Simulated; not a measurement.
All numbers below come from DFT PBE, scalar-relativistic, plane waves, PAW. All cells share a 420 eV cutoff and Γ-centred k meshes spaced at most about 0.3 Å⁻¹ (about 0.25 or finer for metals, 2π included). No spin polarisation.

Temperature and zero-point effects are left out.

Compare these two cells of CaZr, each relaxed at this level.

A.

```
Ca Zr
1.0
     3.31700    0.00000    0.00000
    -1.65850    2.87261    0.00000
     0.00000    0.00000    5.94022
Ca Zr
1 1
Direct
  0.66667 0.33333 0.00000
  0.00000 0.00000 0.50000
```

B.

```
Ca Zr
1.0
     3.86591    0.00000    0.00000
     0.00000    3.86591    0.00000
     0.00000    0.00000    3.86591
Ca Zr
1 1
Direct
  0.50000 0.50000 0.50000
  0.00000 0.00000 0.00000
```

Task: Which form is favoured at zero pressure, and by what margin per atom?

Result: A is lower, by 230 meV/atom. A has Ca and Zr ordered on hcp sites, space group P-6m2 (No. 187), 28.3 Å³/atom and no gap on its mesh; B has the caesium chloride type, space group Pm-3m (No. 221), 28.9 Å³/atom and no gap. Counting all near atoms (those within 1.25 times the shortest distance at each site; a plus sign parts nearer from farther groups), A has Ca 12, Zr 12 and B has Ca 8+6, Zr 8+6. Even the lower one lies +0.39 eV/atom against the reference forms of the elements (uncorrected), so neither is stable at this level. Both come from invented guesses.

Cells relaxed within their symmetry can be saddle points.
